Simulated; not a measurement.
A generator proposed this cell of YAl2N3.

```
Y Al N
1.0
     3.43322    0.00000    0.00000
    -1.71661    2.97326    0.00000
     0.00000    0.00000    8.40964
Y Al N
1 2 3
Direct
  0.00000 0.00000 0.00000
  0.33333 0.66667 0.66667
  0.66667 0.33333 0.33333
  0.33333 0.66667 0.91667
  0.66667 0.33333 0.58333
  0.00000 0.00000 0.25000
```

Theory: DFT PBE, scalar-relativistic, plane waves, PAW. Plane waves to 420 eV, a k mesh through Γ of 6×6×2 on the computed 6-atom cell and Gaussian smearing (0.10 eV); no spin polarisation.

Formation energies are uncorrected and refer to the elements' standard structures at the same level (N₂ as a molecule).

Task: What does a single point on this coarse mesh give?

Result: The pressure is -5.4 GPa (the mean over three directions, positive in compression), the largest force is 3.84 eV/Å, and the energy is −0.92 eV/atom against the elements. The shortest distance is 2.10 Å.

Task: Is it a good guess?

Result: A rough one: relaxing gains about 0.23 eV/atom in 11 ionic steps and ends at −1.151 eV/atom on the finer mesh. The symmetry stays P3m1 (No. 156). The volume per atom shrinks by 8.8 %, from 14.3 to 13.0 Å³. The shortest distance goes from 2.10 Å (Al–N and Y–N) to 1.90 Å (Al–N). Conventional cell: a = 3.296 Å, c = 8.320 Å. Y has 3 N at 2.15 Å and 1 N at 2.34 Å; Al on its first site has 4 N at 1.90–1.99 Å; N on its first site has 1 Al at 1.90 Å and 3 Y at 2.15 Å; 3 more sites not described.

The last run used a 12×12×4 mesh (in the run's order of axes) for its 6-atom cell and Gaussian smearing of 0.02 eV. The relaxation can't lower the symmetry of the start, and the grade says only how near the guess is to its own end. Symmetry constrained the relaxation, so the result can be a saddle point. Another cell of YAl2N3 relaxed alike, in P6_3mc, lies 39 meV/atom lower, so this cell isn't the stable form at this level.

Wall-clock times, where recorded: PBE single point (6 atoms), 2.2 s; PBE cell relaxation (3 runs, 6 to 12 atoms), 14 to 73 s each. They ran on one thread of AMD EPYC 7R43 (Zen 3). Launch command: `dft run input.yaml --threads 1 --pin off --max-ram 2560MiB --backend cpu --events-out ev --progress --plain --runs-dir out`. This isn't a like-for-like benchmark. The hosts were shared with other jobs. The program was a development build.
